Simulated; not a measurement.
Set up this calculation, as the native input.

| Property | Result |
| --- | --- |
| Task | relaxation of cell and atoms |
| Functional | PBEsol |
| Dispersion | D4 |
| Potentials or basis | built-in PAW |
| Cutoff | 420 eV (not typed: the program's choice for these potentials) |
| k mesh | 7 × 7 × 7 |
| Occupations | fermi-dirac, width 0.05 eV |
| Spin | no spin polarisation |

The system is TePd.

```
CELL_PARAMETERS angstrom
0.00000 3.31060 3.31060
3.31060 0.00000 3.31060
3.31060 3.31060 0.00000
ATOMIC_POSITIONS crystal
Pd 0.00000 0.00000 0.00000
Te 0.25000 0.25000 0.25000
```

Measurements of this composition are mostly on another form, of space group No. 194.

These files were run (other wordings do the same):

input.yaml

```yaml
crystal:
  lattice:
    - [0.0, 3.31059896, 3.31059896]
    - [3.31059896, 0.0, 3.31059896]
    - [3.31059896, 3.31059896, 0.0]
  atoms:
    - { symbol: Pd, position: [0.0, 0.0, 0.0] }
    - { symbol: Te, position: [0.25, 0.25, 0.25] }
hamiltonian:
  xc: pbesol
  pseudopotentials: { kind: paw }
  dispersion: d4
kpoints:
  mp_grid: { grid: [7, 7, 7] }
scf:
  occupations: { method: fermi_dirac, width: 0.05 }
output:
  forces: true
  stress: true
  eigenvalues: true
relax:
  f_tol: 0.01
  max_steps: 40
  cell: { stress_tol: 0.05 }
```

Potentials or basis: built-in PAW.

Command:

```bash
$ dft run input.yaml --threads 2 --pin off --max-ram 5632MiB --backend cpu --events-out ev --progress --plain --runs-dir out
```

Results of the run:

| Item | Value |
| --- | --- |
| Relaxed volume | 26.34 Å³/atom |
| Relaxed cell | a = 4.208 Å, b = 4.208 Å, c = 4.208 Å, α = 60.00°, β = 60.00°, γ = 60.00° |
| Space group after relaxing (to 0.05 Å) | F-43m (No. 216) |
| Energy gained by relaxing | 555.0 meV/atom |
| Ionic steps | 6 |
| Pressure after relaxing | 0.0 GPa |
| Band gap on the k mesh | none (metal or under the smearing width) |

Caveat: the volume moved by over 15 %; the plane-wave basis is chosen anew once the cell has moved, so the energies of steps on either side of that aren't comparable; pairwise dispersion overbinds metals, which lowers pressure and volume; the PAW data sets come from PBE, with cores solved anew for the run's functional, which leaves a small shift of forces and pressure.

Run time: 13 s on 2 threads of Arm Neoverse V1 (shared host), peak memory 0.36 GiB.
